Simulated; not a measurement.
# Si₄Ni₃Pt: computed properties

Method: DFT PBE, scalar-relativistic, plane waves, PAW.

Settings: cutoff 420 eV, Γ-centred mesh 8×8×8 on the computed 8-atom cell, Gaussian smearing of 0.10 eV; no spin polarisation.

The structure is relaxed at this level of theory with its symmetry kept, and needn't be the ground state of this composition.

```
Si Ni Pt
1.0
     4.57589    0.00000    0.00000
     0.00000    4.57589    0.00000
     0.00000    0.00000    4.81888
Si Ni Pt
4 3 1
Direct
  0.00000 0.50000 0.84865
  0.50000 0.00000 0.84865
  0.00000 0.00000 0.15393
  0.50000 0.50000 0.16557
  0.00000 0.50000 0.33213
  0.50000 0.00000 0.33213
  0.00000 0.00000 0.65976
  0.50000 0.50000 0.65916
```

| Property | Result |
| --- | --- |
| Space group | P4mm (No. 99) |
| Volume per atom | 85.1 bohr³ |
| Formation energy from the elements' standard states (uncorrected) | -0.453 eV/atom |
| Kohn–Sham band gap | none (metal) |
| Density of states at the Fermi level | 2.6 states/eV per cell |
| Orbital (Löwdin) character within 0.5 eV of the Fermi level | Ni 3d 39 %, Si 3p 36 %, Si 3s 11 %, unprojected 5 % |
| Bader charge by site (e) | Si (2 in the cell) 0.62, Si (1 in the cell) 0.27, Si (1 in the cell) 0.73, Ni (2 in the cell) -0.29, Ni (1 in the cell) -0.26, Pt (1 in the cell) -1.42 |

Spin-orbit coupling is left out, which matters for the bands of heavy elements.

A magnetic start lost its moments in a first run, so spin was left out; other magnetic orders weren't tried.

The cell was found from a structure generator's guess, not taken from experiment. Löwdin shares on free-atom orbitals overweight diffuse shells.

Wall times with 8 atoms in the input, where recorded: PBE single point (2 runs), 20 s to 1.8 min each; PBE cell relaxation, 89 s. They ran on 4 threads of Intel Xeon at 2.5 GHz (Skylake/Cascade Lake). Launch command: `dft run input.yaml --threads 4 --pin off --max-ram 8192MiB --backend cpu --events-out ev --progress --plain --runs-dir out`. This isn't a like-for-like benchmark. The hosts were shared with other jobs. The program was a development build.
